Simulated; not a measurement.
**EuSe (rocksalt): equation of state**

One table from this session's results is given with a row withheld; the runs are named, their logs left out.

Program: an electronic-structure code. Level of theory: DFT PBE, scalar-relativistic, plane waves, PAW. These are calculated values, not measurements.

3 further runs of the same task are left out: 1 that didn't finish, 2 set aside as unsound or not needed.

## The structure to begin with

The structure is cubic, space group Fm-3m (No. 225). Conventional cell: a = 6.108 Å, b = 6.108 Å, c = 6.108 Å, α = 90.00°, β = 90.00°, γ = 90.00°. Eu (site symmetry m-3m) has 6 Se at 3.05 Å as nearest neighbours. Se (site symmetry m-3m) is surrounded by 6 Eu at 3.05 Å.

Structure file:

```cif
data_structure
_symmetry_space_group_name_H-M 'P 1'
_symmetry_Int_Tables_number 1
_cell_length_a 4.3189
_cell_length_b 4.3189
_cell_length_c 4.3189
_cell_angle_alpha 60.000
_cell_angle_beta 60.000
_cell_angle_gamma 60.000
_cell_volume 56.96
loop_
_atom_site_label
_atom_site_type_symbol
_atom_site_fract_x
_atom_site_fract_y
_atom_site_fract_z
_atom_site_occupancy
Eu1 Eu 0.50000 0.50000 0.50000 1
Se1 Se 0.00000 0.00000 0.00000 1
```

This cell comes from an earlier session at PBE: 28.482 Å³/atom at 0.01 GPa, on a 10×10×10 mesh.

Volume factors to run: 0.980, 1.020, 0.960, 1.040, 1.070, 1.100, 0.945.

Set-up of the first run:

The input, input.yaml:

```yaml
crystal:
  lattice:
    - [0.0, 3.0334054849, 3.0334054849]
    - [3.0334054849, 0.0, 3.0334054849]
    - [3.0334054849, 3.0334054849, 0.0]
  atoms:
    - { symbol: Eu, position: [0.5, 0.5, 0.5], spin: 7.46 }
    - { symbol: Se, position: [0.0, 0.0, 0.0] }
basis:
  ecutwfc: 420
  ecutrho_ratio: 4
kpoints:
  mp_grid: { grid: [10, 10, 10] }
hamiltonian:
  xc: pbe
scf:
  occupations: { method: gaussian, width: 0.05 }
output:
  forces: true
  stress: true
  eigenvalues: true
  populations: true
magnetization:
  spin_polarized: true
```

On the command line:

```sh
> dft run input.yaml --threads 2 --pin off --max-ram 2662MiB --backend cpu --events-out ev --progress --plain --runs-dir out
```

Among the steps run: Scaling the volume by 0.980; Scaling the volume by 1.020; At 0.960 of the relaxed volume; Volume × 1.040; At 1.070 of the relaxed volume; Scaling the volume by 1.100; Scaling the volume by 0.945.

One of the session's tables, all rows but one given; the rest of the session is left out.

It belongs to the step «The fit». 

```
volume (Å³/atom)  energy (meV/atom)  pressure (GPa)  moment of atom 1 (μB)
          26.915              13.03            2.81                   6.75
          27.342               6.68            1.95                   6.76
          27.912               1.62            0.92                   6.77
          28.482               0.00            0.01                   6.79
          29.051                  ?               ?                      ?
          29.621               5.63           -1.55                   6.81
          30.475              16.47           -2.50                   6.83
          31.330              32.03           -3.33                   6.84
```

Q: Estimate the row for volume (Å³/atom) = 29.051 from the others.

Worked estimate for «energy (meV/atom)». A straight line through the neighbours (28.482, 0.00) and (29.621, 5.63) gives 0.00 + (5.63 − 0.00) × (29.051 − 28.482) / (29.621 − 28.482) = 2.81; a parabola fitted to 4 rows on both sides gives 1.49.

The run gave: energy (meV/atom): 1.42; pressure (GPa): -0.81; moment of atom 1 (μB): 6.80. In «energy (meV/atom)» the line misses by +1.39 and the parabola by +0.07.

Caveats from the session: Warnings in the runs' records: given moment on shells, stability check not made.

Time and hardware: 8 of the runs behind this (inputs of 2 atoms) needed 5.6 to 15 s of wall time each (median 6.4 s), on 2 threads of Arm Neoverse V2. The hosts were shared with other jobs. The program was a development build.
